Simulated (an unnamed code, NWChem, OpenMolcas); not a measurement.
**Errors in the dipole moment**

10 molecules with oxygen; the dipole moment in D, computed less measured. Shapes, held fixed at every level: PBE0-D4/def2-TZVP. No vibrational averaging. Dipoles are compared by magnitude; molecules under 1 D, whose direction can flip, are left out. Programs: unnamed code, NWChem 7.3.0, OpenMolcas 26.06. A level may come from different programs for different species; with the same settings they agree closely. Measured values: NIST CCCBDB.

Levels: A = HF/STO-3G; B = HF/def2-SVP; C = B3LYP/6-31G* (Cartesian functions); D = PBE0/def2-SVP.

```tsv
molecule	measured	A	B	C	D
H2O (water)	1.85	-0.13	+0.28	+0.22	+0.15
CHFO (formyl fluoride)	2.02	-0.57	+0.44	-0.05	-0.01
C2H2O (ethenone)	1.42	-0.74	+0.26	-0.01	-0.07
SCl2O2 (sulfuryl chloride)	1.81	-1.37	+0.48	-0.33	-0.18
SO2F2 (sulfuryl fluoride)	1.12	+0.32	+0.01	+0.06	-0.08
CH4O (methanol)	1.70	-0.22	+0.18	-0.03	-0.03
C2H4O (oxirane)	1.89	-0.45	+0.47	+0.01	+0.04
C3H3NO (oxazole)	1.50	+0.08	+0.02	+0.05	+0.05
C3H6O (oxetane)	1.94	-0.31	+0.36	+0.01	+0.03
C3H6O (acetone)	2.88	-0.97	+0.40	-0.09	-0.01
```

Which level does best on this set, which worst, and which err to one side?


```csv
level,kind,mean error,mean absolute error,worst case
HF/STO-3G,Hartree–Fock,-0.436,0.516,SCl2O2
HF/def2-SVP,Hartree–Fock,+0.290,0.290,SCl2O2
B3LYP/6-31G* (Cartesian functions),global hybrid,-0.016,0.086,SCl2O2
PBE0/def2-SVP,global hybrid,-0.011,0.065,SCl2O2
```

On this set PBE0/def2-SVP has the smallest mean absolute error and HF/STO-3G the largest. HF/STO-3G is too low in 8 of 10; HF/def2-SVP is too high in 10 of 10. The levels differ in basis as well as in method. The smallest two are near a tie. The set is small.

Time and hardware: PBE0-D4/def2-TZVP vibrational analysis in the unnamed code (9 runs, 3 to 10 atoms), 0.8 s to 2.3 min each on 2 to 4 threads. The times give a sense of scale. Some hosts were shared, so the times are rough. The unnamed code was a development build.
